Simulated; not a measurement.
The calculation used DFT PBE, scalar-relativistic, plane waves, PAW. Settings: cutoff 420 eV, Γ-centred meshes spaced at most about 0.3 Å⁻¹, and about 0.25 Å⁻¹ or finer for metals (2π included), Gaussian smearing. No spin polarisation.

All energies are static (0 K, no zero-point motion).

Two relaxed structures of Si4B:

1.

```
Si B
1.0
     4.12624    0.00000    0.00000
     0.00000    4.12624    0.00000
     0.00000    0.00000    4.12624
Si B
4 1
Direct
  0.50000 0.00000 0.00000
  0.00000 0.50000 0.00000
  0.00000 0.00000 0.50000
  0.50000 0.50000 0.50000
  0.00000 0.00000 0.00000
```

2.

```
Si B
1.0
     4.53967    0.00000    0.00000
     0.00000    4.53967    0.00000
     0.00000    0.00000    4.53967
Si B
4 1
Direct
  0.50000 0.50000 0.50000
  0.00000 0.50000 0.50000
  0.50000 0.00000 0.50000
  0.50000 0.50000 0.00000
  0.00000 0.00000 0.00000
```

**Question.** Which arrangement of the elements on these sites is preferred, and by what margin?

**Answer.** Cell 1 is lower, by 0.89 eV/atom. The two share one framework of sites and differ in which element sits where. Cell 1 has space group Pm-3m (No. 221), 14.1 Å³/atom and no gap on its mesh; cell 2 has space group Pm-3m (No. 221), 18.7 Å³/atom and no gap. Counting Si atoms around B (those within 1.25 times the shortest such distance or 1.15 times the sum of covalent radii, 1.27 where that leaves under three; a plus sign parts nearer from farther groups; the shortest distance is added where it exceeds 1.18 times the sum of covalent radii), cell 1 has B 6 and cell 2 has B 12+8 from 3.2 Å. Cell 2 holds Si–Si bonds in all directions (shortest 2.27 Å); in cell 1 the shortest Si–Si distance is 2.92 Å. The denser one is the lower, and pressure would at first widen the difference. Even the lower one lies +0.74 eV/atom against the reference forms of the elements (uncorrected), so neither is stable at this level. In cell 1, around Si on a site of symmetry 4/mmm lie 2 B at 2.06 Å and 12 Si at 2.92 Å; around Si on a site of symmetry m-3m lie 12 Si at 2.92 Å; B has 6 Si at 2.06 Å. In cell 2, Si on a site of symmetry m-3m is surrounded by 6 Si at 2.27 Å; around Si on a site of symmetry 4/mmm lie 2 Si at 2.27 Å, 4 B at 3.21 Å and 8 Si at 3.21 Å; around B lie 12 Si at 3.21 Å (long against the sum of covalent radii). Both come from invented guesses. The lowest form computed isn't among them: it has Si and B ordered on diamond sites, space group I4_1/a (No. 88), 17.0 Å³/atom and lies 0.61 eV/atom below the best shown.

B stands nearly free of neighbours here, and without spin polarisation the energy of such atoms comes out too high.
